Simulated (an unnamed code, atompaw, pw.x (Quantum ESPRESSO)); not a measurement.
## Ca (Z = 20): does the PAW (atompaw) potential hold in the solid?

- Element: Ca (Z = 20)
- Generator: atompaw 4.2.0.5
- Type: PAW
- Functional: PBE
- Relativity: scalar-relativistic
- Frozen core: [Ne]
- Valence charge: 10
- Reference configuration: 3s2 3p6 3d0 4s2 4p0
- Partial waves: 3s (bound): rc 2.00 bohr; 4s (bound): rc 2.65 bohr; 3p (bound): rc 1.85 bohr; 4p (bound, empty): rc 2.65 bohr; 3d (bound, empty): rc 2.65 bohr; 3d channel at 0.35 Ry: rc 2.65 bohr
- Local potential: troulliermartins scheme with l = 3 at -0.5 Ry, radius 2.05 bohr
- Core correction: smooth core density matched at 2.15 bohr
- Augmentation charge: besselshape compensation charge, radius 2.60 bohr; PAW radius 2.65 bohr; waves and projectors: custom rrkj gramschmidtortho

Atomic tests: cutoffs needed: 25 Ry and 40 Ry (the cutoffs (Ry, on a coarse ladder) from which the occupation-weighted sum of valence levels, in a spherical-Bessel basis at the reference potential, stays within 10 and 1 mRy of its value at 400 Ry); ghost test: no extra level below or beside the all-electron valence levels (s, p, d, f tested) (spherical-Bessel basis up to 400 Ry, 20 bohr box); lowest eigenvalue of the overlap operator: 0.47 (s channel).

Crystal test: diamond Ca in pw.x 7.5, no spin, 8³ k-points, Fermi–Dirac smearing 0.01 Ry, cutoffs 50/500 Ry. The reference is all-electron LAPW (unnamed code) with the same functional, mesh and smearing; V0 and B0 come from Birch–Murnaghan fits to the pressures at five volumes. Errors are pseudo minus all-electron; Δ is the rms difference of the E(V) curves that follow from these fits, minima aligned, over ±6 % about the mean V0. Mesh and smearing are coarse, so the numbers serve the comparison and aren't converged zero-temperature values; the lattice is a test structure that the element need not adopt.

```json
{"V (Å³/atom)": "75.454", "P all-electron (GPa)": "0.23", "P pseudo (GPa)": "0.22"}
{"V (Å³/atom)": "77.439", "P all-electron (GPa)": "0.11", "P pseudo (GPa)": "0.10"}
{"V (Å³/atom)": "79.425", "P all-electron (GPa)": "-0.00", "P pseudo (GPa)": "-0.03"}
{"V (Å³/atom)": "81.411", "P all-electron (GPa)": "-0.10", "P pseudo (GPa)": "-0.13"}
{"V (Å³/atom)": "83.396", "P all-electron (GPa)": "-0.19", "P pseudo (GPa)": "-0.20"}
```

All-electron: a0 = 8.595 Å (V0 = 79.37 Å³/atom), B0 = 4.2 GPa.

Pseudopotential: mean pressure error (GPa): -0.01; a0 (Å): 8.578; a0 error (%): -0.19; B0 error (%): +5.5; Δ (meV/atom): 0.3. The logarithmic derivative shows an extra or strongly shifted pseudo pole above the reference energy (p near 0.53 Ry).

Problem. At the middle volume, how do free energy and pressure move when the wave cutoff is lowered (ecutrho held at 500 Ry)?

Solution.

```tsv
cutoff (Ry)	shift of F (meV/atom)	shift of P (GPa)
22	+117.0	-1.88
30	+30.7	-0.05
40	+4.4	-0.07
```

The 8 pw.x runs together took about 21 min on one core of a shared server CPU.
